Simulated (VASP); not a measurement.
**MgSe under changes of volume**

One of the cells (26.900 Å³/atom); the others are scaled copies at fixed shape and fractional positions:

```
Mg Se
1.0
     4.25333    0.00000    0.00000
    -2.12666    3.68349    0.00000
     0.00000    0.00000    6.86785
Mg Se
2 2
Direct
  0.66667 0.33333 0.49832
  0.33333 0.66667 0.99832
  0.66667 0.33333 0.87685
  0.33333 0.66667 0.37685
```

The cell was built by a generator and needn't be a form met in nature.

| Quantity | Value |
| --- | --- |
| Program | VASP 6.6.1 |
| Functional | PBE |
| Potentials or basis | VASP PAW PBE potentials, release 64 (Mg, Se) |
| Cutoff | 520 eV |
| k mesh | 8 × 8 × 4 |
| Occupations | gaussian, width 0.03 eV |
| Spin | no spin polarisation |

```csv
volume (Å³/atom),energy over the lowest point (meV/atom),pressure (GPa),gap on the mesh (eV),largest force (eV/Å)
24.479,36.29,5.2,2.98,0.014
25.286,15.29,3.2,2.83,0.010
26.093,3.64,1.5,2.69,0.006
26.900,0.00,0.0,2.56,0.004
27.707,?,?,?,?
28.514,12.34,-2.3,2.32,0.001
29.321,26.51,-3.3,2.20,0.003
```

Task: What does the run at 27.707 Å³/atom give?

Result: Energy over the lowest point 3.23 meV/atom; pressure -1.3 GPa; gap on the mesh 2.43 eV; largest force 0.001 eV/Å.

Worked out: A Birch-Murnaghan fit of order 3 (a polynomial in V^(-2/3)) to the other rows has its minimum at 26.90 Å³/atom with B0 = V·E''(V) = 45 GPa and B' = 4.1 at fixed shape and positions, which overstates the stiffness. It gives 3.22 meV/atom at 27.707 Å³/atom, against the run's 3.23, and -dE/dV = -1.3 GPa, against -1.3. A straight line through the other rows of the gap, of slope -4.29 eV per unit of ln V (its deformation potential), gives 2.44 eV, against the run's 2.43.

Energies are extrapolated to zero smearing.

Spin-orbit coupling on Se is left out.

Timing: 7 timed runs behind this (PBE equation of state; inputs of 4 atoms) took 6.3 to 9.5 s of wall time each (median 7.2 s), on 4 MPI ranks of Intel Xeon 6975P-C (Granite Rapids). Launch command: `mpirun -np 4 vasp_std > vasp.out`. The hosts were shared with other jobs, which can slow a run.
